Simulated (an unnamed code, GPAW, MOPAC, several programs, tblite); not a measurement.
## GeFBr (Janus 1T monolayer) from semi-empirical methods to plane-wave DFT

A free-standing Janus 1T monolayer of GeFBr, relaxed with r2SCAN in the unnamed code, was computed with several methods. In-plane lattice: a = 3.772 Å, b = 3.772 Å, γ = 120.0°; thickness between the outer nuclei 2.48 Å. Ge has 3 F at 2.30 Å and 3 Br at 2.78 Å; F has 3 Ge at 2.30 Å; Br has 3 Ge at 2.78 Å. Simulation only: spin-unpolarised, and no claim that this is the phase found in nature.

```
Ge F Br
1.0
     3.77213    0.00000    0.00000
    -1.88606    3.26676    0.00000
     0.00000    0.00000   28.62453
Ge F Br
1 1 1
Cartesian
  0.0000 0.0000 9.3309
  0.0000 2.1778 10.0731
  1.8861 1.0889 7.5960
```
The sheet repeats along a and b alone.

Gaps and times are for a single point on this cell. Times are rough, from shared hosts (Arm Neoverse V1), and each method has its own mesh and cell size. PM6 (MOPAC), PM7 (MOPAC), GFN1-xTB (tblite), GFN2-xTB (tblite) treat a cluster of cells at its zone centre, which samples few k points: where these miss a band edge, the gap comes out too large for that reason alone. Gaps from k meshes are read at a limited set of points (mesh, symmetry points, PBE's band edges), so each method's own least gap may be somewhat smaller. xTB and the PM methods were fitted mostly to molecules, and can miss a solid's gap by electronvolts. Minimal bases can be far off for gaps. GLLB-SC's gap includes the derivative discontinuity. d marks a direct gap, i an indirect one (no mark: not told apart), a dash a value that wasn't computed or didn't pass its checks.

```
                              method              kind  gap (eV)  atoms computed  processor time
                         PM7 (MOPAC)    semi-empirical      8.28              27
                         PM6 (MOPAC)    semi-empirical      8.05              27
                   GFN1-xTB (tblite)     tight binding      2.65              27
                   GFN2-xTB (tblite)     tight binding      4.50              27
              PBE/single zeta (GPAW)       small basis    2.64 i               3
light PBE (260 eV and a coarse mesh)  light plane-wave    3.12 i               3           4.6 s
                                 PBE         semilocal    3.07 i               3            17 s
                      GLLB-SC (GPAW)   model potential      5.18               3
                              r2SCAN         semilocal    3.42 i               3            42 s
```

Against r2SCAN (3.42 eV) and with closed or daggered gaps left aside, the nearest gap at the points sampled is that of light PBE (260 eV and a coarse mesh) (-0.30 eV) and the farthest that of PM7 (MOPAC) (+4.86 eV). r2SCAN is only a yardstick of convenience: semilocal gaps usually lie below measured ones, which GLLB-SC and hybrids aim to mend.

The runs are scalar-relativistic, without spin-orbit coupling.
